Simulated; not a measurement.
The calculation used DFT PBE, scalar-relativistic, plane waves, PAW. Cutoff 420 eV, Γ-centred meshes of about 0.25 Å⁻¹ or finer for metals and 0.3 Å⁻¹ for insulators (2π included), Gaussian smearing. No spin polarisation.

This relaxed La2Y2O cell comes from a structure search over trial cells.

Space group I4/mmm (No. 139). a = 5.288 Å, b = 5.288 Å, c = 9.813 Å, α = 90.00°, β = 90.00°, γ = 90.00°
| atom | site | symmetry | x | y | z |
| --- | --- | --- | --- | --- | --- |
| La | 4c | mmm. | 0.5000 | 0.0000 | 0.0000 |
| Y | 4e | 4mm | 0.5000 | 0.5000 | 0.2643 |
| O | 2a | 4/mmm | 0.0000 | 0.0000 | 0.0000 |

Problem. Is it a true minimum?

Solution. As far as tested, yes. The phonons on a 2×2×2 q mesh of the computed 5-atom cell show no imaginary mode. (Phonon run: 8×8×8 k mesh, Gaussian smearing of 0.10 eV.) The optical modes at Γ run from 92 to 364 cm⁻¹. Around La lie 2 O at 2.64 Å, 8 Y at 3.51–3.70 Å and 4 La at 3.74 Å; Y is surrounded by 1 O at 2.31 Å, 8 La at 3.51–3.70 Å and 4 Y at 3.75 Å; O is surrounded by 2 Y at 2.31 Å and 4 La at 2.64 Å.

Phonons of metals hang on the k mesh and the smearing.

Wall times, where recorded: PBE cell relaxation (5 atoms), 66 s on one thread; PBE phonon run, 14 min on 3 threads. They ran on Arm Neoverse V2. The times give a sense of scale, and aren't a controlled comparison. The hosts were shared, so the times are rough. The program was a development build.
